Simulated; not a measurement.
An input:

```yaml
crystal:
  lattice:
    - [3.2994968768, 0.0, 0.0]
    - [0.0, 3.2994968768, 0.0]
    - [0.0, 0.0, 3.2994968768]
  atoms:
    - { symbol: Na, position: [0.0, 0.0, 0.0] }
hamiltonian:
  xc: lda
  pseudopotentials:
    kind: paw
    paw:
      Na: "pseudopotentials/Na.paw"
basis:
  ecutwfc: 420
  fft_grid_basis: typed
kpoints:
  mp_grid: { grid: [16, 16, 16], shift: [0, 0, 0] }
magnetization:
  spin_polarized: false
scf:
  occupations: { method: fermi_dirac, width: 0.1 }
```

Terminal output

```
Warning: the record states the generating functional pbe (its physics header spells it `PBE`), which answers neither for hamiltonian.xc's functional nor for the lda family's — results may be inconsistent (PPs are generated against a specific XC)
Engine: dft, x86_64-unknown-linux-gnu
Pseudopotentials: kind: paw
Pseudopotential: Na, paw, valence charge 9, recommended cutoff 420 eV (normal) 
Functional definition: SPW92
  exchange = slater_x
  correlation = pw_c
Crystal: 1 atoms, lattice volume = 35.921 Å³
Basis set: ecut = 420 eV, 739 PW (Γ)
Bands: 9, of which v1, the nominal top of the filled ones, is band 5 counted from 1 (4 counted from 0)
Symmetry: 48 space group operations
Space group: Pm-3m (ITA 221), of the structure as read, at distance tolerance 3.3e-5 Å
k-points: 165 of 4096
Non-local potential: Na, projectors of the file, l = 0: 3, l = 1: 2, l = 2: 1
PAW form: soft (Blöchl's): semilocal exchange-correlation on the pseudo side does not see the compensation charge
PAW frozen core: Na, regenerated for the run's functional, and the local potential with it (the file was generated under x = pbe(κ = 0.804, μ = 0.2195149727645171), c = pbe(β = 0.06672455060314922))
PAW one-centre angular grid: Na, 110 points (default); XC on 64 Gauss nodes
Initial density: superposition of atomic densities (neutral atoms: chi_scale 0, normalization atom), corrected by the library's trained network
Initial wavefunctions: pseudopotential atomic-orbital guess
Functional: x = slater, c = lda
SCF iter   1: F=—  HF=-1466.496948 eV  |F-HF|=—  |Δ(HF+E_count)|=         —  Δρ=5.45e-3  dr2=4.58e-3  ethr=1.77e-3  ⟨swp⟩=5.1  Hψ=9671  notcnv=0
SCF iter   2: F=—  HF=-1466.493372 eV  |F-HF|=—  |Δ(HF+E_count)|=   3.58e-3  Δρ=1.54e-3  dr2=4.64e-4  ethr=5.09e-5  ⟨swp⟩=2.4  Hψ=3548  notcnv=0
SCF iter   3: F=—  HF=-1466.493281 eV  |F-HF|=—  |Δ(HF+E_count)|=   9.16e-5  Δρ=2.28e-4  dr2=1.63e-5  ethr=5.16e-6  ⟨swp⟩=2.5  Hψ=2375  notcnv=0
SCF iter   4: F=—  HF=-1466.493298 eV  |F-HF|=—  |Δ(HF+E_count)|=   1.75e-5  Δρ=4.76e-5  dr2=3.63e-7  ethr=1.81e-7  ⟨swp⟩=2.1  Hψ=2213  notcnv=0
iter 5 did not close the SCF: its close was put off for the readings that it lacked (scf_convergence_deferred on its scf_iter line)
SCF iter   5: F=-1466.493298 eV  HF=-1466.493298 eV  |F-HF|=1.08e-9  |Δ(HF+E_count)|=   2.28e-7  Δρ=2.19e-6  dr2=7.12e-10  ethr=4.03e-9  ⟨swp⟩=2.0  Hψ=2126  notcnv=0
SCF iter   6: F=-1466.493298 eV  HF=-1466.493298 eV  |F-HF|=9.09e-13  |Δ(HF+E_count)|=  4.87e-10  Δρ=1.32e-7  dr2=3.05e-12  ethr=7.91e-12  ⟨swp⟩=1.0  Hψ=4376  notcnv=0
SCF 1 converged in 6 iterations: F = -1466.493298 eV  dr2 = 3.05e-12
SCF converged after 6 iterations
Free energy (F): -1466.493298 eV
Harris-Foulkes:  -1466.493298 eV  (|F-HF|=9.09e-13)
Internal energy: -1466.478327 eV  (E = F + TS)
E sigma→0 (E₀):  -1466.485812 eV
Entropy (-TS):   -0.014971 eV (-14.971 meV/atom)
Fermi energy:    1.726145 eV
--- Per-component energies (eV) ---
  E_band       = -241.950924
  E_kinetic    = 120.138393
  E_local      = -1450.078788  (includes V_loc(G=0)·N_el)
  E_nonlocal   = 116.664813
  E_hartree    = 530.187844
  E_xc         = -37.358958
  E_vxc        = -48.609947  (∫ρ·V_xc dr)
  E_paw        = -244.680545  (= ΣΔE_a)
  E_vpaw       = -40.441015  (= ΣTr[D̂ρ^β])
  E_aug_tail   = -0.000016  (compensation charges beyond the density's cutoff)
  E_ewald      = -501.491959
  E_core_change = 0.140890  (= ΣΔE_core)
  E_smearing   = -0.014971  (= −TS)
  E_closure    = 0.000000  (closes the sum)
  Σ components = -1466.493298   (vs F -1466.493298, Δ=0.00e0)
```

Launched by

```sh
dft run input.yaml --threads 2 --pin off --max-ram 5120MiB --backend cpu --events-out ev --progress --plain --runs-dir out
```

On 2 threads of Intel(R) Xeon(R) Platinum 8259CL CPU @ 2.50GHz (Skylake/Cascade Lake) (shared host) this took about 1.2 s of wall time and 2 s of CPU time.
